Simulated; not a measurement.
All numbers below come from an electronic-structure code, DFT PBE, scalar-relativistic, plane waves, PAW, and for the lanthanide a 4f-in-core norm-conserving potential. All cells share a 660 eV cutoff and Γ-centred k meshes spaced at most about 0.3 Å⁻¹ (about 0.25 or finer for metals, 2π included). No spin polarisation in the final relaxations.

Temperature and zero-point effects are left out. All come from trial cells, and lower structures may exist.

Question: Which of these relaxed structures of PrH₂Ir is the lowest in energy?
1.

Space group P4/mmm (No. 123). a = 3.213 Å, b = 3.213 Å, c = 4.640 Å, α = 90.00°, β = 90.00°, γ = 90.00°
```json
{"atom": "Pr", "site": "1d", "symmetry": "4/mmm", "x": "0.5000", "y": "0.5000", "z": "0.5000"}
{"atom": "H", "site": "1b", "symmetry": "4/mmm", "x": "0.0000", "y": "0.0000", "z": "0.5000"}
{"atom": "H", "site": "1c", "symmetry": "4/mmm", "x": "0.5000", "y": "0.5000", "z": "0.0000"}
{"atom": "Ir", "site": "1a", "symmetry": "4/mmm", "x": "0.0000", "y": "0.0000", "z": "0.0000"}
```

2.

Space group P4/mmm (No. 123). a = 4.105 Å, b = 4.105 Å, c = 4.006 Å, α = 90.00°, β = 90.00°, γ = 90.00°
```tsv
atom	site	symmetry	x	y	z
Pr	1a	4/mmm	0.0000	0.0000	0.0000
H	1b	4/mmm	0.0000	0.0000	0.5000
H	1d	4/mmm	0.5000	0.5000	0.5000
Ir	1c	4/mmm	0.5000	0.5000	0.0000
```

3.

Space group P4/mmm (No. 123). a = 2.995 Å, b = 2.995 Å, c = 5.639 Å, α = 90.00°, β = 90.00°, γ = 90.00°
```json
{"atom": "Pr", "site": "1c", "symmetry": "4/mmm", "x": "0.5000", "y": "0.5000", "z": "0.0000"}
{"atom": "H", "site": "2g", "symmetry": "4mm", "x": "0.0000", "y": "0.0000", "z": "0.6588"}
{"atom": "Ir", "site": "1d", "symmetry": "4/mmm", "x": "0.5000", "y": "0.5000", "z": "0.5000"}
```

4.

Space group Cmmm (No. 65). a = 3.564 Å, b = 5.523 Å, c = 5.749 Å, α = 90.00°, β = 90.00°, γ = 90.00°
```json
{"atom": "Pr", "site": "2d", "symmetry": "mmm", "x": "0.0000", "y": "0.0000", "z": "0.5000"}
{"atom": "H", "site": "4i", "symmetry": "m2m", "x": "0.5000", "y": "0.8371", "z": "0.0000"}
{"atom": "Ir", "site": "2a", "symmetry": "mmm", "x": "0.0000", "y": "0.0000", "z": "0.0000"}
```

Answer: 1. It has space group P4/mmm (No. 123); the next, 2, with space group P4/mmm (No. 123), lies 287 meV/atom higher. Counting H atoms around Ir and Pr (those within 1.25 times the shortest such distance or 1.15 times the sum of covalent radii, 1.27 where that leaves under three), the lowest has Pr 6, Ir 6 and the next has Pr 2, Ir 2.

Spin–orbit coupling, which can matter for Ir, is left out. With hydrogen, zero-point motion can shift such differences by 10 meV/atom or more. Cells relaxed within their symmetry can be saddle points. Some candidate types were left out of the draw beforehand, so a known form may be missing.

The lanthanide is trivalent by construction, without f bands, f moments or other valences.

Cost: 4 of the runs behind this (PBE cell relaxation; inputs of 4 atoms) took 1.9 to 4.6 min of wall time each, on one thread of Arm Neoverse V1. Launch command: `dft run input.yaml --threads 1 --pin off --max-ram 2560MiB --backend cpu --events-out ev --progress --plain --runs-dir out`. The hosts were shared, and the program was a development build.
